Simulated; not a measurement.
Computed with an electronic-structure code, DFT PBE, scalar-relativistic, plane waves, PAW. Settings: cutoff 420 eV, Γ-centred meshes spaced at most about 0.3 Å⁻¹, and about 0.25 Å⁻¹ or finer for metals (2π included), Gaussian smearing. No spin polarisation.

These are static total energies at zero pressure.

Compare these two cells of In₃B₂As, each relaxed at this level.

1.

```
CELL_PARAMETERS angstrom
6.75332 0.00000 0.00000
-3.37666 5.84855 0.00000
0.00000 0.00000 3.04766
ATOMIC_POSITIONS crystal
In 0.50000 0.00000 0.50000
In 0.00000 0.50000 0.50000
In 0.50000 0.50000 0.50000
B 0.33333 0.66667 0.00000
B 0.66667 0.33333 0.00000
As 0.00000 0.00000 0.00000
```

2.

```
CELL_PARAMETERS angstrom
3.70188 0.00000 0.00000
-1.85094 3.20592 0.00000
0.00000 0.00000 9.20646
ATOMIC_POSITIONS crystal
In 0.33333 0.66667 0.71052
In 0.66667 0.33333 0.28948
In 0.00000 0.00000 0.00000
B 0.33333 0.66667 0.14860
B 0.66667 0.33333 0.85140
As 0.00000 0.00000 0.50000
```

Task: Which would you expect to be lower, and how large is the difference?

Result: Cell 2 is lower, by 200 meV/atom. Cell 1 has space group P6/mmm (No. 191), 20.1 Å³/atom and no gap on its mesh; cell 2 has space group P-3m1 (No. 164), 18.2 Å³/atom and no gap. Counting As or B atoms around In (for each partner element, those within 1.25 times its shortest distance or 1.15 times the sum of covalent radii, where it is the nearest in units of that sum or under 1.3), cell 1 has In 4 and cell 2 has In 6. The denser one is the lower, and pressure would at first widen the difference. Even the lower one lies +0.76 eV/atom against the reference forms of the elements (uncorrected), so neither is stable at this level. Both come from invented guesses.

Cells relaxed within their symmetry can be saddle points.
